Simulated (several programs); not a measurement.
## What each method gives for HfTe2 (1T monolayer)

HfTe2 as a 1T monolayer, relaxed with r2SCAN in the unnamed code, was computed with several methods. The sheet's in-plane cell has a = 4.029 Å, b = 4.029 Å (γ = 120.0°), and its outermost atoms lie 3.45 Å apart along the normal. Hf has 6 Te at 2.90 Å; Te has 3 Hf at 2.90 Å. These are computed values for a spin-unpolarised cell that may be hypothetical; none is a measurement.

```yaml
crystal:
  lattice:
    - [4.02921, 0.00000, 0.00000]
    - [-2.01461, 3.48940, 0.00000]
    - [0.00000, 0.00000, 31.35191]
  atoms:
    - { symbol: Hf, position: [0.00000, 0.00000, 0.28706] }
    - { symbol: Te, position: [0.33333, 0.66667, 0.34205] }
    - { symbol: Te, position: [0.66667, 0.33333, 0.23208] }
```
Periodic in the plane only; c spans the vacuum.

Gaps and times are for a single point on this cell. Times are rough, from shared hosts (AMD EPYC 7R13 Processor; AMD EPYC 7R43 64-Core Processor; Arm Neoverse V2). PM6 (MOPAC), PM7 (MOPAC), GFN1-xTB (tblite) treat a cluster of cells at its zone centre, which samples few k points: where these miss a band edge, the gap comes out too large for that reason alone. Gaps from k meshes are read at a limited set of points (mesh, symmetry points, PBE's band edges), so each method's own least gap may be somewhat smaller. xTB and the PM methods were fitted mostly to molecules, and can miss a solid's gap by electronvolts. Minimal bases can be far off for gaps. Times of the plane-wave ladder aren't listed, since it ran on unlike processors and cards. d marks a direct gap, i an indirect one (no mark: not told apart), a dash a value that wasn't computed or didn't pass its checks.

| method | kind | gap (eV) | atoms computed | processor time |
| --- | --- | --- | --- | --- |
| GFN1-xTB (tblite) | tight binding | 0.44 | cluster | – |
| PM7 (MOPAC) | semi-empirical | 2.11 | cluster | – |
| light PBE (260 eV and a coarse mesh) | light plane-wave | overlap 0.10 | 3 | 3.9 s |
| PBE/single zeta (GPAW) | small basis | 0 | 3 | – |
| LDA | semilocal | overlap 0.17 | 3 | – |
| PBE | semilocal | overlap 0.11 | 3 | – |
| PM6 (MOPAC) | semi-empirical | 2.78 | cluster | – |
| PBE+SOC | semilocal | overlap 0.46 | 3 | – |
| r2SCAN | semilocal | 0.14 i | 3 | – |
| PBE0 | hybrid | 0.97 i | 3 | – |
| HSE06 | hybrid | 0.37 i | 3 | – |

Against HSE06 (0.37 eV) and with closed or daggered gaps left aside, the nearest gap at the points sampled is that of GFN1-xTB (tblite) (+0.07 eV) and the farthest that of PM6 (MOPAC) (+2.41 eV). HSE06 is only a yardstick of convenience, and nearness to it can be luck.

Runs without a result: GFN2-xTB (tblite) (single point).

With PBE the bands overlap or touch, or nearly. Semilocal functionals can close a real gap, so this doesn't show a metal; small gaps of other methods may in turn close between the points read or with spin-orbit coupling, and the solid may be a semimetal.

Only the rows marked +SOC include spin-orbit coupling.
